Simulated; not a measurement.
Level of theory: DFT PBE, scalar-relativistic, plane waves, PAW. Settings: cutoff 420 eV, Γ-centred meshes spaced at most about 0.3 Å⁻¹, and about 0.25 Å⁻¹ or finer for metals (2π included), Gaussian smearing. No spin polarisation.

Each guess is relaxed in cell and atoms at zero pressure, on a coarse mesh first where it starts far from rest and then on a converged one. The steps can't lower the symmetry of the start, but it can rise. Energies are static (0 K, no zero-point motion).

Two unrelaxed guesses for ZnCd₂O₃:

A.

```xyz
6
Lattice="3.4857 0.0000 0.0000 -1.7429 3.0187 0.0000 0.0000 0.0000 8.5383" Properties=species:S:1:pos:R:3 pbc="T T T"
Zn    0.0000    0.0000    4.2691
Cd    1.7429    1.0062    7.1152
Cd    0.0000    2.0125    1.4231
O     0.0000    2.0125    5.6922
O     1.7429    1.0062    2.8461
O     0.0000    0.0000    0.0000
```

B.

```xyz
6
Lattice="3.4857 0.0000 0.0000 -1.7429 3.0187 0.0000 0.0000 0.0000 8.5383" Properties=species:S:1:pos:R:3 pbc="T T T"
Zn    0.0000    0.0000    0.0000
Cd    0.0000    2.0125    5.6922
Cd    1.7429    1.0062    2.8461
O     1.7429    1.0062    7.1152
O     0.0000    0.0000    4.2691
O     0.0000    2.0125    1.4231
```

Question: Which guess leads to the lower structure, and by how much?

Answer: Both fall into one structure. A: P-3m1 at 15.0 Å³/atom → P-3m1 at 12.4 Å³/atom; B: P-3m1 at 15.0 Å³/atom → P-3m1 at 12.4 Å³/atom. Conventional cell: a = 3.259 Å, c = 8.067 Å. Zn is surrounded by 6 O at 2.21 Å; Cd is surrounded by 6 O at 2.36–2.37 Å; O on a site of symmetry 3m is surrounded by 3 Zn at 2.21 Å and 3 Cd at 2.37 Å; around O on a site of symmetry -3m lie 6 Cd at 2.36 Å.

```
CELL_PARAMETERS angstrom
3.25862 0.00000 0.00000
-1.62931 2.82205 0.00000
0.00000 0.00000 8.06699
ATOMIC_POSITIONS crystal
Zn 0.00000 0.00000 0.00000
Cd 0.33333 0.66667 0.67626
Cd 0.66667 0.33333 0.32374
O 0.66667 0.33333 0.85570
O 0.00000 0.00000 0.50000
O 0.33333 0.66667 0.14430
```

Ends held by symmetry can be saddle points.
